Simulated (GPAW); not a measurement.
Runs of GPAW 26.7.0 on TaN. The structure is cubic, space group F-43m (No. 216). The conventional cell has a = 4.982 Å, b = 4.982 Å, c = 4.982 Å, α = 90.00°, β = 90.00°, γ = 90.00°. Ta (site symmetry -43m) is surrounded by 4 N at 2.16 Å. N (site symmetry -43m) has 4 Ta at 2.16 Å as nearest neighbours. The cell comes from a database or a generator and needn't be the stable form of this composition.

```csv
task,level,potentials or basis,spin,U,fixed moment (μB),cutoff (eV),maxiter,start of the occupation matrix,cycles with the matrix held,convergence,symmetry,gap on the mesh (eV),pressure (GPa),moment (μB)
single point,PBEsol,"PAW data sets generated in the run's folder for this functional, pw","collinear, ferromagnetic start",-,-,800,150,-,-,-,-,none,-30.9,0.00
single point from a typed occupation,PBEsol+U,"PAW data sets generated in the run's folder for this functional, pw","collinear, zero start",Ta d U = 6 eV,-,600,120,low_spin_xy_yz_xz_first,8,density=0.0001 energy=1e-05,point_group=False,none,-25.2,0.00
single point,r2SCAN+U,"GPAW PAW data sets (gpaw-data 1.2.1), pw",off,Ta d U = 3 eV,-,800,150,-,-,-,-,none,-25.5,-
single point from a typed occupation,PBEsol+U,"PAW data sets generated in the run's folder for this functional, pw","collinear, ferromagnetic start",Ta d U = 10 eV,-,600,120,atoms,-,density=0.0001 energy=1e-05,-,(a),22.1,2.00
single point,PBEsol+U,"PAW data sets generated in the run's folder for this functional, pw","collinear, ferromagnetic start",Ta d U = 4 eV,-,800,150,-,-,-,-,none,-25.2,0.30
single point,r2SCAN+U,"GPAW PAW data sets (gpaw-data 1.2.1), pw",off,Ta d U = 5 eV,-,800,150,-,-,-,-,none,-21.2,-
single point from a typed occupation,r2SCAN+U,"GPAW PAW data sets (gpaw-data 1.2.1), pw",off,Ta d U = 4 eV,-,600,120,atoms,-,density=0.0001 energy=1e-05,-,none,-27.1,-
single point from a typed occupation,PBEsol+U,"PAW data sets generated in the run's folder for this functional, pw","collinear, ferromagnetic start",Ta d U = 6 eV,2.0,600,120,atoms,-,density=0.0001 energy=1e-05,-,-,(b),2.00
single point from a typed occupation,r2SCAN+U,"GPAW PAW data sets (gpaw-data 1.2.1), pw","collinear, ferromagnetic start",Ta d U = 4 eV,-,600,120,atoms,-,density=0.0001 energy=1e-05,-,none,-27.6,0.30
```

Alike in all rows: cell as given; k mesh 7 × 7 × 7; smearing gaussian 0.05 eV.

Problem. Estimate the missing entries.

Solution. (a) 0.99; (b) 4.5.

Caveats: the cutoff is short for stress and forces, so pressures can be off by a GPa or more (some runs); the PAW data sets were made with another functional, which shifts forces and pressure a little (some runs); U without spin polarisation on a metal has little footing (some runs); the pressure on the cell as given is tens of GPa (some runs); the occupation matrix was held by a function in the script for the first cycles and then freed (some runs); the end state hangs on it (some runs); spin-orbit coupling is left out, which moves the levels of the heavy elements (some runs).

A k mesh can miss the band edges, and the runs leave out spin-orbit coupling on Ta.

A gap of «none» marks a metal or a gap under the smearing width.

Run times: 9 timed runs behind this (inputs of 2 atoms) took 37 s to 19 min of wall time each (median 53 s), on one thread of Arm Neoverse V1 or Intel Xeon at 2.5 GHz (Skylake/Cascade Lake). Among them: PBEsol single point, 37 s; PBEsol+U single point, 38 s; r2SCAN+U single point (2 runs), 48 to 53 s each. The times give a sense of scale, and aren't a controlled comparison. The hosts were shared with other jobs.
